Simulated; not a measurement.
The calculation used DFT PBE, scalar-relativistic, plane waves, PAW, and for the lanthanide a 4f-in-core norm-conserving potential. Settings: cutoff 660 eV, Γ-centred meshes spaced at most about 0.3 Å⁻¹, and about 0.25 Å⁻¹ or finer for metals (2π included), Gaussian smearing. Collinear spin in cells that started with moments and kept them past the coarse steps, no spin elsewhere.

These are static total energies at zero pressure.

Compare these two cells of PrCrSb3, each relaxed at this level.

A. (site moments Pr 0.2; Cr 2.6 μB)

```
CELL_PARAMETERS angstrom
5.19237 0.00000 0.00000
0.00000 5.19237 0.00000
0.00000 0.00000 5.19237
ATOMIC_POSITIONS crystal
Pr 0.50000 0.50000 0.50000
Cr 0.00000 0.00000 0.00000
Sb 0.50000 0.00000 0.00000
Sb 0.00000 0.50000 0.00000
Sb 0.00000 0.00000 0.50000
```

B. (site moments Cr 4.2 μB)

```
CELL_PARAMETERS angstrom
6.33892 0.00000 0.00000
-3.16946 5.48966 0.00000
0.00000 0.00000 5.93399
ATOMIC_POSITIONS crystal
Pr 0.00000 0.00000 0.00000
Cr 0.00000 0.00000 0.50000
Sb 0.50000 0.00000 0.00000
Sb 0.00000 0.50000 0.00000
Sb 0.50000 0.50000 0.00000
```

Problem. Which form is favoured at zero pressure, and by what margin per atom?

Solution. A is lower, by 0.64 eV/atom. A has the cubic perovskite type, space group Pm-3m (No. 221), 28.0 Å³/atom and no gap on its mesh; B has space group P6/mmm (No. 191), 41.3 Å³/atom and no gap. Counting Sb atoms around Cr and Pr (those within 1.25 times the shortest such distance or 1.15 times the sum of covalent radii, 1.27 where that leaves under three; the shortest distance is added where it exceeds 1.18 times the sum of covalent radii), A has Pr 12, Cr 6 and B has Pr 6, Cr 12 from 4.3 Å. The denser one is the lower, and pressure would at first widen the difference. In A, Pr is surrounded by 12 Sb at 3.67 Å; around Cr lie 6 Sb at 2.60 Å; around Sb lie 2 Cr at 2.60 Å, 4 Pr at 3.67 Å and 8 Sb at 3.67 Å. In B, Pr has 2 Cr at 2.97 Å and 6 Sb at 3.17 Å; Cr has 2 Pr at 2.97 Å; around Sb lie 2 Pr at 3.17 Å and 4 Sb at 3.17 Å. Both come from invented guesses.

These runs have no spin–orbit coupling, which can matter for Sb. The magnetic state reached may not be the lowest. Cells relaxed within their symmetry can be saddle points. Some candidate types were left out of the draw beforehand, so a known form may be missing.

The lanthanide is trivalent by construction, without f bands, f moments or other valences.

Run times: of two of the runs behind this (PBE cell relaxation; inputs of 5 atoms), the shorter took 2.5 min of wall time and the longer 4.8 min, on one thread of Arm Neoverse V1. Launch command: `dft run input.yaml --threads 1 --pin off --max-ram 2560MiB --backend cpu --events-out ev --progress --plain --runs-dir out`. The hosts were shared with other jobs. The program was a development build.
